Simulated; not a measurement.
Theory: DFT PBE, scalar-relativistic, plane waves, PAW. Cutoff 420 eV, Γ-centred meshes of about 0.25 Å⁻¹ or finer for metals and 0.3 Å⁻¹ for insulators (2π included), Gaussian smearing. No spin polarisation.

These relaxed cells of ZnCdS2 all derive from the wurtzite structure, more or less distorted, and differ in how Zn and Cd are arranged on its sites.

Cell 1.

```cif
data_structure
_symmetry_space_group_name_H-M 'Pmc2_1'
_symmetry_Int_Tables_number 26
_cell_length_a 3.9926
_cell_length_b 6.9924
_cell_length_c 6.5743
_cell_angle_alpha 90.000
_cell_angle_beta 90.000
_cell_angle_gamma 90.000
_cell_volume 183.54
loop_
_atom_site_label
_atom_site_type_symbol
_atom_site_symmetry_multiplicity
_atom_site_Wyckoff_symbol
_atom_site_fract_x
_atom_site_fract_y
_atom_site_fract_z
_atom_site_occupancy
Zn1 Zn 2 a 0.00000 0.83873 0.49851 1
Cd1 Cd 2 b 0.50000 0.32925 0.50188 1
S1 S 2 a 0.00000 0.14836 0.35789 1
S2 S 2 b 0.50000 0.68097 0.39173 1
```

Cell 2.

```cif
data_structure
_symmetry_space_group_name_H-M 'P3m1'
_symmetry_Int_Tables_number 156
_cell_length_a 4.0051
_cell_length_b 4.0051
_cell_length_c 6.6252
_cell_angle_alpha 90.000
_cell_angle_beta 90.000
_cell_angle_gamma 120.000
_cell_volume 92.04
loop_
_atom_site_label
_atom_site_type_symbol
_atom_site_symmetry_multiplicity
_atom_site_Wyckoff_symbol
_atom_site_fract_x
_atom_site_fract_y
_atom_site_fract_z
_atom_site_occupancy
Zn1 Zn 1 b 0.33333 0.66667 0.99936 1
Cd1 Cd 1 c 0.66667 0.33333 0.50518 1
S1 S 1 c 0.66667 0.33333 0.89114 1
S2 S 1 b 0.33333 0.66667 0.35431 1
```

Cell 3.

```cif
data_structure
_symmetry_space_group_name_H-M 'Pna2_1'
_symmetry_Int_Tables_number 33
_cell_length_a 6.9319
_cell_length_b 8.0550
_cell_length_c 6.5637
_cell_angle_alpha 90.000
_cell_angle_beta 90.000
_cell_angle_gamma 90.000
_cell_volume 366.49
loop_
_atom_site_label
_atom_site_type_symbol
_atom_site_symmetry_multiplicity
_atom_site_Wyckoff_symbol
_atom_site_fract_x
_atom_site_fract_y
_atom_site_fract_z
_atom_site_occupancy
Zn1 Zn 4 a 0.07844 0.12589 0.99967 1
Cd1 Cd 4 a 0.08802 0.62373 0.99997 1
S1 S 4 a 0.90379 0.36205 0.89066 1
S2 S 4 a 0.93161 0.88794 0.85970 1
```

Problem. Which ordering is lowest in energy, and how far above it lie the others?

Solution. Cell 3 (Pna2_1) is lowest; cell 1 (Pmc2_1) lies 6 meV/atom higher and cell 2 (P3m1) lies 26 meV/atom higher. Cell 3, 22.9 Å³/atom, gap 1.49 eV on its mesh: Zn is surrounded by 4 S at 2.36–2.37 Å; Cd has 4 S at 2.56–2.57 Å; around S on its first site lie 2 Zn at 2.37 Å and 2 Cd at 2.57 Å; S on its second site has 2 Zn at 2.36–2.37 Å and 2 Cd at 2.56 Å. Cell 1, 22.9 Å³/atom, gap 1.43 eV on its mesh: around Zn lie 4 S at 2.35–2.39 Å; Cd has 4 S at 2.55–2.56 Å; S on its first site has 2 Zn at 2.35–2.36 Å and 2 Cd at 2.55 Å; around S on its second site lie 2 Zn at 2.39 Å and 2 Cd at 2.56 Å. Cell 2, 23.0 Å³/atom, gap 1.32 eV on its mesh: Zn has 4 S at 2.35–2.42 Å; Cd is surrounded by 4 S at 2.52–2.56 Å; S on its first site has 3 Zn at 2.42 Å and 1 Cd at 2.56 Å; S on its second site has 1 Zn at 2.35 Å and 3 Cd at 2.52 Å.

Kohn–Sham gaps at this level usually fall short of measured ones. With atoms moved at random, cell 1 and cell 3 came back. Cell 2 had no clear such test and can be a saddle point. Other orderings may lie lower. Some candidate types were left out of the draw beforehand, so a known form may be missing.

Timing: 3 of the runs behind this (PBE cell relaxation; inputs of 4 to 16 atoms) took 2.3 to 6.7 min of wall time each, on 1 to 4 threads of AMD EPYC 7571. Launch command of the longest: `dft run input.yaml --threads 1 --pin off --max-ram 2560MiB --backend cpu --events-out ev --progress --plain --runs-dir out`. The hosts were shared, so the times are rough. The program was a development build.
